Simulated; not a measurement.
# A plane-wave run on TaGaSiH

Input file of the program:

```yaml
crystal:
  lattice:
    - [3.868104, 0.0, 0.0]
    - [-1.934052, 3.34988, 0.0]
    - [0.0, 0.0, 4.503191]
  atoms:
    - { symbol: H, position: [0.6667, 0.3333, 0.925] }
    - { symbol: Si, position: [0.3333, 0.6667, 0.4337] }
    - { symbol: Ga, position: [0.6667, 0.3333, 0.5568] }
    - { symbol: Ta, position: [0.0, 0.0, 0.0] }
  symmetry: { tolerance: 0.0003 }
kpoints:
  mp_grid: { grid: [10, 10, 8], shift: [0, 0, 0] }
  band_path:
    path:
      - [0.0, 0.0, 0.0]
      - [0.5, 2.7e-07, 0.0]
      - [0.33333333, 0.33333361, 0.0]
      - [0.0, 0.0, 0.0]
      - [0.0, 0.0, 0.5]
      - [0.5, 2.7e-07, 0.5]
      - [0.33333333, 0.33333361, 0.5]
      - [0.0, 0.0, 0.5]
      - [0.5, 2.7e-07, 0.5]
      - [0.5, 2.7e-07, 0.0]
      - [0.33333333, 0.33333361, 0.5]
    npoints: 6
magnetization:
  spin_polarized: false
scf:
  occupations: { method: fermi_dirac, width: 0.0297 }
  lower_state_search: "off"
  max_iter: 200
hamiltonian:
  pseudopotentials: { kind: paw }
  xc: r2scan
basis:
  ecutwfc: 500
  fft_grid_basis: typed
output:
  forces: true
  stress: true
  eigenvalues: true
  bader: true
  populations: true
  elf: true
  write_potential: true
  volumetric_format: npy
  dos:
    e_range: [-12, 8]
    de: 0.05
    projected: { site_lists: { Ga: [Ga], H: [H], Si: [Si], Ta: [Ta] } }
checkpoint:
  read: saved_state
```

The saved state is an earlier solution for the same cell, perhaps on another mesh. 

Output (shortened):

```
Warning: the atoms were moved onto the symmetric positions of the space group found under crystal.symmetry.tolerance 3.0e-4 (fractional; no operation is sought that the atoms, as they stand in a round, miss by more than twice it, and no atom is moved by as much as it), and the run uses the moved positions.
Pseudopotentials: kind: paw
Pseudopotential: H, paw, valence charge 1, recommended cutoff 500 eV (meta_gga), H.paw
Pseudopotential: Si, paw, valence charge 4, recommended cutoff 500 eV (meta_gga), Si.paw
Pseudopotential: Ga, paw, valence charge 13, recommended cutoff 500 eV (meta_gga), Ga.paw
Pseudopotential: Ta, paw, valence charge 13, recommended cutoff 500 eV (meta_gga), Ta.paw
Functional definition: r2SCAN
  exchange = r2scan_x(k0 = k0, k1 = k1, a1 = a1)
  correlation = r2scan_c
Crystal: 4 atoms, lattice volume = 58.351 Å³
Basis set: ecut = 500 eV, 1475 PW (Γ), exchange–correlation on 120×120×144 points (64 copies of the dense FFT grid, shifted against one another)
Bands: 20, of which v1, the nominal top of the filled ones, is band 16 counted from 1 (15 counted from 0)
Symmetry: 6 space group operations
Space group: P3m1 (ITA 156), of the structure as read, at distance tolerance 1.2e-3 Å
k-points: 94 of 800 (time reversal used)
Initial density: read from a saved state, or passed on in memory by an earlier SCF of this step, an earlier step, the calling program or the single point that the run made first
Functional: x = r2scan, c = r2scan; τ floored in thin density (d = 2e-4 eV/Å³)
Free energy (F): -14386.3547 eV
Harris-Foulkes:  -14386.3547 eV  (|F-HF|=1.17e-8)
Internal energy: -14386.3479 eV  (E = F + TS)
E sigma→0 (E₀):  -14386.3513 eV
Entropy (-TS):   -0.0067 eV (-1.683 meV/atom)
Fermi energy:    12.1144 eV
--- Per-component energies (eV) ---
  E_band       = -212.5475
  E_kinetic    = 533.7434
  E_local      = -2761.2033  (includes V_loc(G=0)·N_el)
  E_nonlocal   = 464.7788
  E_hartree    = 1209.0573
  E_xc         = -326.1478
  E_vxc        = -342.8757  (∫ρ·V_xc dr)
  E_paw        = -10943.0444  (= ΣΔE_a)
  E_vpaw       = -542.2766  (= ΣTr[D̂ρ^β])
  E_aug_tail   = -0.0003  (compensation charges beyond the density's cutoff)
  E_vtau       = 17.1729  (kinetic-family band-sum trace: ∫τ·v_τ [+ j·A + Jᵃ·Aᵃ] dr)
  E_ewald      = -2562.0459
  E_core_change = -1.4858  (= ΣΔE_core)
  E_smearing   = -0.0067  (= −TS)
--- Stress (GPa, compression-positive) ---
       -9.5995       0.0000       0.0000
        0.0000      -9.5995       0.0000
        0.0000       0.0000      -1.5607
  P = ⅓ Tr σ = -6.9199 GPa (-69.199 kbar)
--- Bader charges: 4 sites ---
  site symbol  charge [e]  shift [e]
     0      H     -0.5852     0.0012
     1     Si     -0.4881     0.0008
     2     Ga     -0.0038     0.0005
     3     Ta      1.0771     0.0001
```

Origin: a known structure type with other elements, at an estimated volume, so it need not be a known compound. Caveats: atoms or cell far from equilibrium.

The run behind this (4 atoms in its input) needed 73 s on one thread (processor not recorded). The program was a development build.
